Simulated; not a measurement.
**Electric field gradients in SiO2**

The cell is a measured structure from the Crystallography Open Database (COD) whose atoms were relaxed with PBE, the cell held.

Space group P3_221 (No. 154); a = 4.9164, c = 5.4084 Å, γ = 120.00°.

| site | Wyckoff | site symmetry | x | y | z |
| --- | --- | --- | --- | --- | --- |
| Si | 3a | .2. | 0.4659 | 0.0000 | 0.6667 |
| O | 6c | 1 | 0.4102 | 0.2742 | 0.7794 |

One atom of each set is listed.

Method: Kohn–Sham DFT, LDA, plane waves and PAW, scalar-relativistic, 420 eV cutoff, Γ-centred 7×7×6 k-points, Fermi–Dirac smearing 0.02 eV.

Conventions: |V_zz| ≥ |V_yy| ≥ |V_xx|, η = (V_xx − V_yy)/V_zz, C_Q = eQV_zz/h.

17O: I = 5/2, Q = -25.58 mb. Nuclear quadrupole moments: year-2017 set (Pyykkö).

**Question.** Which values are expected at the nuclei?

**Answer.** 

```
site  atoms                      first shell  V_xx, V_yy, V_zz (10²¹ V/m²)     η  C_Q (MHz)
  Si      3               4 O at 1.62–1.63 Å            -0.13, -0.51, 0.64  0.59          –
   O      6  2 Si at 1.62–1.63 Å, angle 141°            -3.44, -5.65, 9.09  0.24      -5.62
```

At O V_zz runs parallel to the line that joins its two neighbours (within 1°).

Si has no stable isotope with a ground-state quadrupole moment in the table, so no C_Q is given.

At this cell the LDA pressure is -5 GPa, so with LDA the cell would shrink if it were relaxed. The largest force is 0.3 eV/Å, so the atoms aren't at the calculated equilibrium and relaxing them would move these values.

Time and hardware: the run behind this (9 atoms in its input) took 5.8 s of wall time on 4 threads of Intel Xeon Platinum 8259CL (Skylake/Cascade Lake), with a peak memory of 0.51 GiB. The command was `dft run input.yaml --threads 4 --pin off --max-ram 8192MiB --backend cpu --events-out ev --progress --plain --runs-dir out`. The host was shared, and the program was a development build.
